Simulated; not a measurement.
# What relativity does to WN2

```
W N
1.0
     1.50895    0.87119    5.73575
    -1.50895    0.87119    5.73575
     0.00000   -1.74239    5.73575
W N
1 2
Cartesian
  0.0000 0.0000 0.0000
  0.0000 0.0000 4.6960
  0.0000 0.0000 12.5112
```

The cell comes from a relaxation on PAW files under the same functional, begun from a database entry that needn't be the ground state.

All-electron LAPW under PBE, with a Γ-centred 14×14×14 k mesh, Fermi–Dirac smearing of 0.05 eV, no spin polarisation. The basis error target is 0.5 meV/atom. The same cell is solved at each level of relativity (Schrödinger's equation, the scalar-relativistic one, Dirac's), and each level may then relax the cell.

The elements are taken as N N2 gas, W bcc, each relaxed on PAW files under the same functional and computed by the same method as the compound; zero-point and thermal terms are left out. Formation energies keep the scalar-relativistic cells of compound and elements, so at the other levels neither side is at rest.

The relaxed volume lies +14 % from the database entry's, so this cell isn't the real material's; missing dispersion or a faulty entry can cause that.

```
                   level  P at the cell (GPa)  gap (eV)  ΔE(formation) at the fixed cells (eV/atom)  relaxed V (Å³/atom)
     scalar-relativistic                 0.11      0.28                                       0.139                15.25
        non-relativistic                10.85      0.00                                           ?                15.54
with spin–orbit coupling                -0.07         ?                                       0.162                    –
```

Problem. What belongs in the row "with spin–orbit coupling", column "gap (eV)"?

Solution. 0.24.

Problem. Give the missing entry: row "non-relativistic", column "ΔE(formation) at the fixed cells (eV/atom)".

Solution. 0.343.

Problem. Does scalar relativity shrink or swell this crystal?

Solution. It shrinks it by 1.9 % in volume against the non-relativistic cell.

Problem. How do the Löwdin populations move when relativity is switched off?

Solution. W 6s 0.52 → 0.45, W 5d 4.07 → 4.28, N 2p 4.02 → 3.96 electrons an atom. The projections hold only the shells that the free atoms fill, so charge of other character is partly counted to these shells and partly left out.

Time and hardware: 5 timed runs behind this (inputs of 3 atoms) took 94 s to 16 min of wall time each (median 6.2 min), on 2 threads of AMD EPYC 7R43 (Zen 3). Launch command: `dft run input.yaml --threads 2 --pin off --max-ram 6144MiB --backend cpu --events-out ev --progress --plain --runs-dir out`. The hosts were shared, and the program was a development build.
